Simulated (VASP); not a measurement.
# Si: self-consistent run

Si, Imma (no. 74), 2 atoms in the cell. HSE06; PAW potentials Si (PBE set).

What the run is for: forces.

## Input

INCAR.step1:
```
ISMEAR = 0
SIGMA = 0.03
LWAVE = T
LCHARG = F
ISIF = 2
PREC = Accurate
LASPH = T
LREAL = F
ALGO = Normal
EDIFF = 1E-5
NELM = 120
GGA_COMPAT = F
ENCUT = 370
EFERMI = MIDGAP
GGA = PE
KPAR = 2
NBANDS = 5
```

INCAR.step2, as INCAR.step1 but for:
```
- LWAVE = T
- EDIFF = 1E-5
+ LHFCALC = T
+ HFSCREEN = 0.2
+ LWAVE = F
+ EDIFF = 1E-6
+ PRECFOCK = Fast
+ ISTART = 1
```

KPOINTS:
```
Automatic mesh
0
Gamma
  8 8 8
  0 0 0
```

POSCAR:
```
Si
1.0
    0.0000000000      2.7218511865      2.6946326746
    2.7218511865      0.0000000000      2.6946326746
    2.7218511865      2.7218511865      0.0000000000
Si
2
Direct
    0.5000000000      0.5000000000      0.5000000000
    0.7591849300      0.7591849300      0.7408150700
```

Commands (each step's output is kept before the next begins):
```
cat potpaw_PBE.64/Si/POTCAR > POTCAR
cp INCAR.step1 INCAR
mpirun -np 2 vasp_std > vasp.out
cp INCAR.step2 INCAR
mpirun -np 2 vasp_std > vasp.out
```

## Result

- Pressure (GPa): 0.48
- Gap on the mesh (eV): 0.870
- Fermi level (eV): 6.176

Levels at the zone centre (eV from the valence top there):

| 1 | 2 | 3 |
|---|---|---|
| -0.189 | 0.000 | 2.956 |

The largest force is 0.718 eV/A.

VASP 6.6.1 took 178 s on 2 cores (Intel Xeon 6975P-C (Granite Rapids)), a shared host.
